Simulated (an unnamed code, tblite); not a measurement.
CdI$_{2}$: GFN2-xTB, run from Python

These are simulated results from tblite 0.8.0, not measurements. The cell was built from a prototype and was relaxed with r2SCAN+rVV10 in plane waves (unnamed code). Not every such cell is a known phase. All runs are without spin polarisation.

The symmetry is R-3m (No. 166, trigonal); conventional cell a = 4.251 Å, c = 20.679 Å, 35.95 Å³ an atom. Around Cd lie 6 I at 2.99 Å; around I lie 3 Cd at 2.99 Å.

tblite solves periodic systems at the zone centre alone, so the script builds a cluster of 3×3×1 conventional cells (81 atoms), which folds in a coarse mesh of k points.

run.py reads:

```python
import json
from ase import Atoms
from ase.build import make_supercell
from ase.units import Bohr, GPa, Hartree
from tblite.interface import Calculator

atoms = Atoms(['Cd', 'I', 'I'],
              cell=[[2.125272, 1.227027, 6.892966], [-2.125272, 1.227027, 6.892966], [0.0, -2.454053, 6.892966]],
              scaled_positions=[[-0.0, -0.0, -0.0], [0.250336, 0.250336, 0.250336], [0.749664, 0.749664, 0.749664]],
              pbc=True)
cluster = make_supercell(atoms, [[3, -3, 0], [0, 3, -3], [1, 1, 1]])
calc = Calculator('GFN2-xTB', cluster.numbers, cluster.positions / Bohr, lattice=cluster.cell[:] / Bohr, periodic=cluster.pbc)
calc.set('temperature', 0.02 / Hartree)
calc.set('max-iter', 150)
res = calc.singlepoint()
levels = res.get('orbital-energies') * Hartree
nv = round(res.get('orbital-occupations').sum() / 2)
cells = len(cluster) // len(atoms)
out = {'energy_per_cell': res.get('energy') * Hartree / cells, 'homo': levels[nv - 1], 'lumo': levels[nv],
       'stress': (-res.get('virial') * Hartree / cluster.get_volume() / GPa).tolist(), 'charges': res.get('charges')[:len(atoms)].tolist(), 'electrons': 2 * nv / cells}
json.dump(out, open('results.json', 'w'))
for key, value in out.items():
    print(key, value)
```

Command: `python run.py`.

Output:

```
------------------------------------------------------------
  cycle        total energy    energy error   density error
------------------------------------------------------------
      1     -216.8658000401  -2.1710214E+02   7.8232322E-01
      2     -226.8452250366  -9.9794250E+00   8.1957601E-01
      3     -226.8734726423  -2.8247606E-02   7.3889230E-01
      4     -226.8600207495   1.3451893E-02   1.0750982E-01
      5     -226.5314079715   3.2861278E-01   1.2341469E-01
      6     -226.9806326066  -4.4922464E-01   1.9807656E-02
      7     -226.9801522996   4.8030699E-04   6.5517806E-03
      8     -226.9798816366   2.7066299E-04   5.8342881E-03
      9     -226.9806869971  -8.0536050E-04   5.2917190E-04
     10     -226.9806934095  -6.4123757E-06   3.6188353E-05
     11     -226.9806934754  -6.5879931E-08   2.0654229E-05
     12     -226.9806934717   3.6161225E-09   1.7369626E-05
------------------------------------------------------------

energy_per_cell -228.75775074585823
homo -11.877843026474892
lumo -7.592872679004239
stress [[4.588229308875401, -7.298453260232436e-06, 4.017792399591718e-08], [-7.298453260274774e-06, 4.588213080840028, 7.085800119341761e-07], [4.0177923928218385e-08, 7.085800119088915e-07, -1.2350788802940798]]
charges [0.2286608820190772, -0.11433016283885429, -0.1143300998076987]
electrons 16.0
```

The cycle table is in hartree for the whole cluster, and the lines after it are in eV (the energy for one cell). The printed stress is in GPa and positive in compression, and the pressure is its mean diagonal.

GFN2-xTB gives a gap of 4.28 eV. On the same cell, plane-wave PBE (unnamed code, 8×8×8 k points and the special points) gives a gap of 2.07 eV and r2SCAN a gap of 2.50 eV; on shared hosts these took about 11 and 29 core-seconds on the 3-atom cell. Spin-orbit coupling, left out in all these runs, can cut or reorder the gap by tenths of an eV, up to about 1 eV with Pb or Bi. xTB was fitted to molecules, so gaps, charges and pressures of solids can be far off, and the gap also depends on the size of the cluster.

The same script was run on cells scaled at fixed shape and fractional coordinates:

```
volume (Å³/atom)  energy (meV/atom)  pressure (GPa, positive in compression)  gap (eV)
           31.64              136.2                                     7.95      4.89
           33.79               50.3                                     4.89      4.59
           35.95                0.0                                     2.65      4.28
           38.11              -24.0                                     0.94      3.98
           40.26              -27.7                                    -0.14      3.69
```

A Birch-Murnaghan fit puts the minimum at 39.65 Å³/atom, 10.3 % above the given cell, with a bulk modulus of 22.3 GPa at fixed shape.

xTB was fitted mostly to molecules, and a small cluster samples few k points, so gaps, pressures and kinks along a curve can be far from a solid's.

No spin-orbit coupling is included; it can move band edges with weight on the heavy atoms by tenths of an eV.
